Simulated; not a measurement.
Theory: DFT PBE, scalar-relativistic, plane waves, PAW. All cells share a 420 eV cutoff and Γ-centred k meshes spaced about 0.3 Å⁻¹ or finer (0.25 for metals, 2π included). No spin polarisation.

These are static total energies at zero pressure.

Two forms of NbTe2Mo3 were relaxed alike.

A.

```cif
data_structure
_symmetry_space_group_name_H-M 'P4mm'
_symmetry_Int_Tables_number 99
_cell_length_a 3.3119
_cell_length_b 3.3119
_cell_length_c 11.4474
_cell_angle_alpha 90.000
_cell_angle_beta 90.000
_cell_angle_gamma 90.000
_cell_volume 125.56
loop_
_atom_site_label
_atom_site_type_symbol
_atom_site_symmetry_multiplicity
_atom_site_Wyckoff_symbol
_atom_site_fract_x
_atom_site_fract_y
_atom_site_fract_z
_atom_site_occupancy
Nb1 Nb 1 a 0.00000 0.00000 0.43226 1
Te1 Te 1 b 0.50000 0.50000 0.84010 1
Te2 Te 1 a 0.00000 0.00000 0.15988 1
Mo1 Mo 1 b 0.50000 0.50000 0.57099 1
Mo2 Mo 1 b 0.50000 0.50000 0.29903 1
Mo3 Mo 1 a 0.00000 0.00000 0.69774 1
```

B.

```cif
data_structure
_symmetry_space_group_name_H-M 'P4mm'
_symmetry_Int_Tables_number 99
_cell_length_a 3.3313
_cell_length_b 3.3313
_cell_length_c 11.2694
_cell_angle_alpha 90.000
_cell_angle_beta 90.000
_cell_angle_gamma 90.000
_cell_volume 125.06
loop_
_atom_site_label
_atom_site_type_symbol
_atom_site_symmetry_multiplicity
_atom_site_Wyckoff_symbol
_atom_site_fract_x
_atom_site_fract_y
_atom_site_fract_z
_atom_site_occupancy
Nb1 Nb 1 b 0.50000 0.50000 0.30126 1
Te1 Te 1 b 0.50000 0.50000 0.84034 1
Te2 Te 1 a 0.00000 0.00000 0.15540 1
Mo1 Mo 1 a 0.00000 0.00000 0.43515 1
Mo2 Mo 1 b 0.50000 0.50000 0.56770 1
Mo3 Mo 1 a 0.00000 0.00000 0.70016 1
```

Task: Which arrangement of the elements on these sites is preferred, and by what margin?

Result: A is lower, by 10 meV/atom. The two share one framework of sites and differ in which element sits where. A has space group P4mm (No. 99), 20.9 Å³/atom and no gap on its mesh; B has space group P4mm (No. 99), 20.8 Å³/atom and no gap. Counting Te atoms around Mo and Nb (those within 1.25 times the shortest such distance or 1.15 times the sum of covalent radii; a slash parts the counts of unlike sites), A has Nb 1, Mo 1/4 and B has Nb 4, Mo 1/4. Both come from trial cells of a structure search.

For metals, differences of a few meV/atom aren't resolved. Weakly bound directions are ill-defined at this level, which has no dispersion term (P4mm at 20.9 Å³/atom, P4mm at 20.8 Å³/atom), and this can change margins and order among such cells. Spin–orbit coupling, which can matter for Te, is left out. Trial moments fell under 0.15 μB along the way in P4mm; another start might hold them. With atoms moved at random, A and B came back.

Wall-clock times, where recorded: PBE single point (2 runs, 6 atoms), 24 s each on one thread; PBE cell relaxation (2 runs, 6 atoms), 75 s to 2 min each on one thread; PBE phonon run, 8 min on 3 threads. They ran on Intel Xeon 6975P-C (Granite Rapids). Launch command of the longest: `dft run input.yaml --threads 3 --pin off --max-ram 7680MiB --backend cpu --events-out ev --progress --plain --runs-dir out`. The times give a sense of scale, and aren't a controlled comparison. The hosts were shared, so the times are rough. The program was a development build.
